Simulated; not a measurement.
# LuAsO4 (zircon): equation of state and elastic constants

The task here is to estimate one member of a computed series from the others.

Method: DFT r²SCAN, scalar-relativistic, plane waves, PAW.

**Starting point**

The structure is tetragonal, space group I4_1/amd (No. 141). The conventional cell has a = 6.957 Å, b = 6.957 Å, c = 6.234 Å, α = 90.00°, β = 90.00°, γ = 90.00°. Around As (site symmetry -4m2) lie 4 O at 1.69 Å. Lu (site symmetry -4m2) is surrounded by 8 O at 2.25 to 2.38 Å. Around O (site symmetry m) lie 1 As at 1.69 Å and 2 Lu at 2.25 to 2.38 Å.

Structure file:

```xyz
12
Lattice="-3.4787 3.4787 3.1169 3.4787 -3.4787 3.1169 3.4787 3.4787 -3.1169" Properties=species:S:1:pos:R:3 pbc="T T T"
As    0.0000    0.0000    3.1169
As    3.4787    0.0000    1.5585
Lu    0.0000    3.4787    1.5585
Lu    0.0000    0.0000    0.0000
O     3.4787    2.2056   -1.1059
O     3.4787    1.2731    2.6643
O     3.4787   -1.2731    2.6643
O     0.0000    1.2731    2.0110
O     1.2731    0.0000    4.2228
O     4.7518    0.0000    0.4526
O     2.2056    0.0000    0.4526
O     2.2056    3.4787    1.1059
```

This cell comes from an earlier session at r²SCAN: 12.573 Å³/atom at 0.01 GPa, on a 4×4×4 mesh.

Volume factors to run: 0.980, 1.020, 0.960, 1.040, 1.070.

Set-up of the first run:

input.yaml reads:

```yaml
crystal:
  lattice:
    - [-3.4553645495, 3.4553645495, 3.0959846744]
    - [3.4553645495, -3.4553645495, 3.0959846744]
    - [3.4553645495, 3.4553645495, -3.0959846744]
  atoms:
    - { symbol: As, position: [0.5, 0.5, 0.0] }
    - { symbol: As, position: [0.25, 0.75, 0.5] }
    - { symbol: Lu, position: [0.75, 0.25, 0.5] }
    - { symbol: Lu, position: [0.0, 0.0, 0.0] }
    - { symbol: O, position: [0.139613262, 0.3226014781, 0.817011784] }
    - { symbol: O, position: [0.610386738, 0.9273985219, 0.682988216] }
    - { symbol: O, position: [0.2444103059, 0.9273985219, 0.317011784] }
    - { symbol: O, position: [0.5055896941, 0.3226014781, 0.182988216] }
    - { symbol: O, position: [0.6773985219, 0.860386738, 0.182988216] }
    - { symbol: O, position: [0.0726014781, 0.7555896941, 0.682988216] }
    - { symbol: O, position: [0.0726014781, 0.389613262, 0.317011784] }
    - { symbol: O, position: [0.6773985219, 0.4944103059, 0.817011784] }
basis:
  ecutwfc: 500
  ecutrho_ratio: 4
kpoints:
  mp_grid: { grid: [4, 4, 4] }
hamiltonian:
  xc: r2scan
scf:
  occupations: { method: gaussian, width: 0.05 }
output:
  forces: true
  stress: true
  eigenvalues: true
relax:
  f_tol: 0.01
  max_steps: 40
  cell: { stress_tol: 0.1, fix: [volume] }
```

On the command line:

```
$ dft run input.yaml --threads 4 --pin off --max-ram 8192MiB --backend cpu --events-out ev --progress --plain --runs-dir out
```

Steps of the session up to this table: Volume × 0.980; Scaling the volume by 1.020; At 0.960 of the relaxed volume; Volume × 1.040; At 1.070 of the relaxed volume.

One of the session's tables, all rows but one given; the rest of the session is left out.

It belongs to the step «Energy and pressure against volume». 

```
volume (Å³/atom)  energy (meV/atom)  pressure (GPa)  gap (eV)
          12.070              10.18            6.77      4.91
          12.322               2.44            3.17      4.82
          12.573               0.00            0.01      4.72
          12.824               2.21           -2.75      4.60
          13.076                  ?               ?         ?
          13.453              24.24           -8.10      4.34
```

**Question.** Estimate the row for volume (Å³/atom) = 13.076.

Worked estimate for «energy (meV/atom)». A straight line through the neighbours (12.824, 2.21) and (13.453, 24.24) gives 2.21 + (24.24 − 2.21) × (13.076 − 12.824) / (13.453 − 12.824) = 11.04; a parabola fitted to 3 rows on both sides gives 8.21.

As computed: energy (meV/atom): 8.47; pressure (GPa): -5.15; gap (eV): 4.49. In «energy (meV/atom)» the line misses by +2.57 and the parabola by -0.26.

Wall time of the runs with 12 atoms in the input, where recorded: r2SCAN fixed-volume relaxation (5 runs), 19 to 27 s each; r2SCAN single point, 24 s; r2SCAN elastic-constant run, 5 min. They ran on 4 threads of Intel Xeon Platinum 8488C (Sapphire Rapids). Each time covers all that its run computed. The hosts were shared, so the times are rough. The program was a development build.
